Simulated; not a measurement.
Theory: DFT PBE, scalar-relativistic, plane waves, PAW. All cells share a 420 eV cutoff and Γ-centred k meshes spaced about 0.3 Å⁻¹ or finer (0.25 for metals, 2π included). No spin polarisation.

All energies are static (0 K, no zero-point motion).

Two relaxed structures of LiZnF3:

1.

```yaml
crystal:
  lattice:
    - [4.13381, 0.00000, 0.00000]
    - [0.00000, 4.13381, 0.00000]
    - [0.00000, 0.00000, 3.96857]
  atoms:
    - { symbol: Li, position: [0.00000, 0.00000, 0.00000] }
    - { symbol: Zn, position: [0.50000, 0.50000, 0.00000] }
    - { symbol: F, position: [0.00000, 0.50000, 0.00000] }
    - { symbol: F, position: [0.50000, 0.00000, 0.00000] }
    - { symbol: F, position: [0.50000, 0.50000, 0.50000] }
```

2.

```yaml
crystal:
  lattice:
    - [-1.89929, 1.89929, 5.23014]
    - [1.89929, -1.89929, 5.23014]
    - [1.89929, 1.89929, -5.23014]
  atoms:
    - { symbol: Li, position: [0.76127, 0.76127, 0.00000] }
    - { symbol: Zn, position: [0.41370, 0.41370, 0.00000] }
    - { symbol: F, position: [0.33929, 0.83929, 0.50000] }
    - { symbol: F, position: [0.83929, 0.33929, 0.50000] }
    - { symbol: F, position: [0.59116, 0.59116, 0.00000] }
```

Question: Which would you expect to be lower, and how large is the difference?

Answer: Cell 2 is lower, by 88 meV/atom. Cell 1 has space group P4/mmm (No. 123), 13.6 Å³/atom and a gap of 3.33 eV on its mesh; cell 2 has space group I4mm (No. 107), 15.1 Å³/atom and a gap of 4.55 eV. Counting F atoms around Li and Zn (those within 1.25 times the shortest such distance or 1.15 times the sum of covalent radii; a plus sign parts nearer from farther groups), cell 1 has Li 4, Zn 6 and cell 2 has Li 1+4, Zn 1+4. The lower one is the more open, so pressure narrows the difference. In cell 1, Li is surrounded by 4 F at 2.07 Å; around Zn lie 6 F at 1.98–2.07 Å; around F on a site of symmetry mmm lie 2 Li at 2.07 Å and 2 Zn at 2.07 Å; 1 more site not described. In cell 2, Li has 1 F at 1.78 Å and 4 F at 2.07 Å; around Zn lie 1 F at 1.86 Å and 4 F at 2.05 Å; F on a site of symmetry 2mm has 2 Zn at 2.05 Å and 2 Li at 2.07 Å; 1 more site not described. Both come from trial cells of a structure search, whose lowest cell (R-3, 11.2 Å³/atom) lies 32 meV/atom below the lower of the two.

Kohn–Sham gaps at this level usually fall short of measured ones. With atoms moved at random, cell 2 came back. Cell 1 had no clear such test and can be a saddle point. Some types were kept out of the candidates beforehand, so the set may lack a known form.

Timing: 3 of the runs behind this (PBE cell relaxation; inputs of 5 to 10 atoms) needed 11 to 32 s of wall time each, on 1 to 4 threads of Arm Neoverse V2. Launch command of the longest: `dft run input.yaml --threads 1 --pin off --max-ram 2560MiB --backend cpu --events-out ev --progress --plain --runs-dir out`. The hosts were shared with other jobs. The program was a development build.
